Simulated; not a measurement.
## LaBr3 (BiF3-type structure), explained

Method: PBE, scalar-relativistic; no spin polarisation; PAW, 420 eV, 8×8×8 k-mesh, Gaussian smearing of 0.05 eV; PAW files: the program's generated set soft_2.

The start was a prototype's sites filled with these elements. The Crystallography Open Database lists the compound in space group P63/m, so this is a trial structure.

The relaxed structure (symmetry read at 0.01 Å). It takes space group Fm-3m (No. 225, cubic). The conventional cell has a = 7.583 Å, b = 7.583 Å, c = 7.583 Å, α = 90.00°, β = 90.00°, γ = 90.00°. Around La (site symmetry m-3m) lie 8 Br at 3.28 Å. Br (site symmetry m-3m) has 8 Br at 3.28 Å as nearest neighbours. Br (site symmetry -43m) is surrounded by 4 La at 3.28 Å and 4 Br at 3.28 Å. (Neighbours are counted to 15 % beyond the shortest distance.)

Problem. Should it be a metal or an insulator?

Solution. Formal charges La³⁺, Br⁻ balance and leave closed shells on every ion, so a band insulator is expected, and the gap is 1.79 eV.

Problem. What kind of gap is it?

Solution. It is direct, 1.79 eV. Within 0.6 eV of the edges the projected states are 91 % Br 4p at the top of the valence band and 97 % La 4f at the bottom of the conduction band. The gap runs from the anion's p states to empty La levels; semilocal functionals put empty 4f levels too low, so in the real crystal the edge is more likely La 5d.

Problem. How ionic is it?

Solution. Bader charges against formal ones: La +1.99 (+3), Br −0.66 (−1). The cations give up 66 % of the formal charge; Bader charges stay under formal ones because the anions' density reaches into the cations' basins.

Problem. How stiff is it, in energy terms?

Solution. B0·V0 = 48.2 GPa × 27.25 Å³ = 8.20 eV/atom sets the scale: near the minimum ΔE ≈ ½ B0 V0 x², with x = V/V0 − 1, and a pressure of 0.5 GPa squeezes the volume by about 1 %. At the ends of the curve: x = −5.5 % predicts 12.3 meV/atom and the run gives 13.7; x = +10.0 % predicts 41.2 meV/atom and the run gives 34.4. Compression costs more and expansion less than the parabola says, since the crystal stiffens as it shrinks; B0′ measures that.

All results together:

* Volume: 27.25 Å³/atom
* Band gap: 1.79 eV
* Smallest direct gap: 1.79 eV
* Bader charges: La 1.99; Br -0.64, -0.68 e
* f electrons (orthogonalised atomic orbitals): La 0.25
* Formation energy from the elements (0 K, uncorrected): -1.61 eV/atom
* Bulk modulus (Birch–Murnaghan): 48 GPa
* Pressure derivative B0′: 4.6
* Elastically stable: no (eigenvalue of -7.5 GPa)

Semilocal functionals underestimate band gaps, commonly by a third or more. Spin–orbit coupling, which matters for such heavy elements, is left out. A displaced or strained copy of the relaxed cell lay 0.6 meV/atom lower, so the structure isn't a true minimum at this level.

Wall time of the runs with 4 atoms in the input, where recorded: PBE single point (9 runs), 1.6 to 15 s each; PBE elastic-constant run, 47 s. They ran on 2 threads of Arm Neoverse V2. Launch command: `dft run input.yaml --threads 2 --pin off --max-ram 2662MiB --backend cpu --events-out ev --progress --plain --runs-dir out`. The times give a sense of scale, and aren't a controlled comparison. The hosts were shared with other jobs. The program was a development build.
